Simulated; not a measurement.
**GdMg$_{2}$ in the program, single run**

input.yaml:

```yaml
crystal:
  lattice:
    - [-0.247381, 3.958284, 4.193269]
    - [4.093176, -0.311883, 4.257771]
    - [4.016484, 3.946093, -0.23519]
  atoms:
    - { symbol: Gd, position: [0.982051, 0.031462, 0.006013], spin: 7.2 }
    - { symbol: Gd, position: [0.219748, 0.256834, 0.266687], spin: 7.2 }
    - { symbol: Mg, position: [0.598038, 0.606914, 0.633348] }
    - { symbol: Mg, position: [0.114463, 0.642176, 0.630761] }
    - { symbol: Mg, position: [0.59762, 0.627253, 0.125459] }
    - { symbol: Mg, position: [0.62803, 0.128231, 0.62596] }
kpoints:
  mp_grid: { grid: [4, 4, 4], shift: [0.0, 0.0, 0.5] }
magnetization:
  spin_polarized: true
scf:
  occupations: { method: gaussian, width: 0.0878 }
  convergence: { dr2_threshold: 0.0 }
  max_iter: 80
hamiltonian:
  pseudopotentials: { kind: paw }
  xc: pbe
basis:
  ecutwfc: 420
output:
  forces: true
  stress: true
  eigenvalues: true
```

Run with:

```bash
dft run input.yaml --threads 1 --pin off --max-ram 2560MiB --backend cpu --events-out ev --progress --plain --runs-dir out
```

Origin of the cell: a strained cell with displaced atoms, so it need not be a known compound.

Output:

```
Error: invalid value for `scf.convergence.dr2_threshold`: must be finite and > 0; got 0 eV
```

Question: What is wrong with this input?

Answer: It holds a threshold that can't be met: `scf.convergence.dr2_threshold` typed as 0.0. The input was rejected before any iteration.

Timing: the run behind this (6 atoms in its input) lasted 0.02 s of wall time on one thread of Arm Neoverse V2. The host was shared with other jobs. The program was a development build.
